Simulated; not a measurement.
Level of theory: DFT PBE, scalar-relativistic, plane waves, PAW. All cells share a 420 eV cutoff and Γ-centred k meshes spaced at most about 0.3 Å⁻¹ (about 0.25 or finer for metals, 2π included). No spin polarisation.

Temperature and zero-point effects are left out.

Compare these two cells of Al3BSb2, each relaxed at this level.

1.

```cif
data_structure
_symmetry_space_group_name_H-M 'R-3m:H'
_symmetry_Int_Tables_number 166
_cell_length_a 3.5974
_cell_length_b 3.5974
_cell_length_c 32.7367
_cell_angle_alpha 90.000
_cell_angle_beta 90.000
_cell_angle_gamma 120.000
_cell_volume 366.90
loop_
_atom_site_label
_atom_site_type_symbol
_atom_site_symmetry_multiplicity
_atom_site_Wyckoff_symbol
_atom_site_fract_x
_atom_site_fract_y
_atom_site_fract_z
_atom_site_occupancy
Al1 Al 6 c 0.00000 0.00000 0.19289 1
Al2 Al 3 a 0.00000 0.00000 0.00000 1
B1 B 3 b 0.33333 0.66667 0.16667 1
Sb1 Sb 6 c 0.00000 0.00000 0.27804 1
```

2.

```cif
data_structure
_symmetry_space_group_name_H-M 'Imm2'
_symmetry_Int_Tables_number 44
_cell_length_a 3.3241
_cell_length_b 12.7369
_cell_length_c 6.4820
_cell_angle_alpha 90.000
_cell_angle_beta 90.000
_cell_angle_gamma 90.000
_cell_volume 274.44
loop_
_atom_site_label
_atom_site_type_symbol
_atom_site_symmetry_multiplicity
_atom_site_Wyckoff_symbol
_atom_site_fract_x
_atom_site_fract_y
_atom_site_fract_z
_atom_site_occupancy
Al1 Al 4 d 0.00000 0.13673 0.18653 1
Al2 Al 2 b 0.50000 0.00000 0.80568 1
B1 B 2 a 0.00000 0.00000 0.01418 1
Sb1 Sb 4 d 0.00000 0.33489 0.02854 1
```

Task: Which form is favoured at zero pressure, and by what margin per atom?

Result: Cell 1 is lower, by 27 meV/atom. Cell 1 has space group R-3m (No. 166), 20.4 Å³/atom and no gap on its mesh; cell 2 has space group Imm2 (No. 44), 22.9 Å³/atom and no gap. Counting B or Sb atoms around Al (for each partner element, those within 1.25 times its shortest distance or 1.15 times the sum of covalent radii, where it is the nearest in units of that sum or under 1.3; a slash parts the counts of unlike sites), cell 1 has Al 4/6 and cell 2 has Al 4. The denser one is the lower, and pressure would at first widen the difference. Even the lower one lies +0.13 eV/atom against the reference forms of the elements (uncorrected), so neither is stable at this level. In cell 1, Al on a site of symmetry 3m has 3 B at 2.25 Å, 3 Al at 2.69 Å and 1 Sb at 2.79 Å; around B lie 6 Al at 2.25 Å; Sb has 4 Al at 2.76–2.79 Å; 1 more site not described. In cell 2, around Al on a site of symmetry m lie 1 B at 2.07 Å and 3 Sb at 2.72–2.79 Å; around B lie 4 Al at 2.07–2.14 Å; Sb has 4 Al at 2.72–2.79 Å and 2 Sb at 3.32 Å; 1 more site not described. Origin: cell 1, invented, then shaken at random and relaxed again; cell 2, invented. The lowest form computed isn't among them: it has space group Cmmm (No. 65), 21.6 Å³/atom and lies 58 meV/atom below the best shown.

For metals, differences of a few meV/atom aren't resolved. Spin–orbit coupling, which can matter for Sb, is left out. Cells relaxed within their symmetry can be saddle points. Some types were kept out of the candidates beforehand, so the set may lack a known form.
